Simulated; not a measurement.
Method: DFT PBE, scalar-relativistic, plane waves, PAW. Settings: cutoff 420 eV, Γ-centred meshes spaced at most about 0.3 Å⁻¹, and about 0.25 Å⁻¹ or finer for metals (2π included), Gaussian smearing. No spin polarisation.

Temperature and zero-point effects are left out.

Question: Order these relaxed structures of InTe₄ by energy, lowest first, with the energy over the lowest of them.
A.

```xyz
5
Lattice="-3.5335 3.5335 3.5335 3.5335 -3.5335 3.5335 3.5335 3.5335 -3.5335" Properties=species:S:1:pos:R:3 pbc="T T T"
In    0.0000    0.0000    0.0000
Te    1.6806    1.6806    1.6806
Te   -1.8529    1.8529    1.8529
Te    1.8529    1.8529   -1.8529
Te    1.8529   -1.8529    1.8529
```

B.

```xyz
5
Lattice="2.2232 1.2836 9.3473 -2.2232 1.2836 9.3473 0.0000 -2.5672 9.3473" Properties=species:S:1:pos:R:3 pbc="T T T"
In    0.0000    0.0000    0.0000
Te    0.0000    0.0000   11.0900
Te    0.0000    0.0000   22.4920
Te    0.0000    0.0000   16.9519
Te    0.0000    0.0000    5.5499
```

C.

```xyz
5
Lattice="-3.0735 3.0735 5.6669 3.0735 -3.0735 5.6669 3.0735 3.0735 -5.6669" Properties=species:S:1:pos:R:3 pbc="T T T"
In    0.0000    0.0000    0.0000
Te    1.5368    1.5368    2.8335
Te    1.5368    1.5368   -2.8335
Te   -1.5368    1.5368    2.8335
Te    1.5368   -1.5368    2.8335
```

Answer: B (0 meV/atom), C (108 meV/atom), A (325 meV/atom). Forms: B R-3m; C I4/mmm; A I-43m. Counting Te atoms around In (those within 1.25 times the shortest such distance or 1.15 times the sum of covalent radii; a plus sign parts nearer from farther groups; the shortest distance is added where it is long for a bond): B has In 6; C has In 8 from 3.6 Å; A has In 4+4. All come from invented guesses.

Spin–orbit coupling, which can matter for Te, is left out. In R-3m, I4/mmm, I-43m an odd number of electrons in the primitive cell allows no gap without spin; a larger cell or a magnetic state could open one. Cells relaxed within their symmetry can be saddle points. Some structure types and database cells were kept out of the candidates from the start, so a known form may be missing.
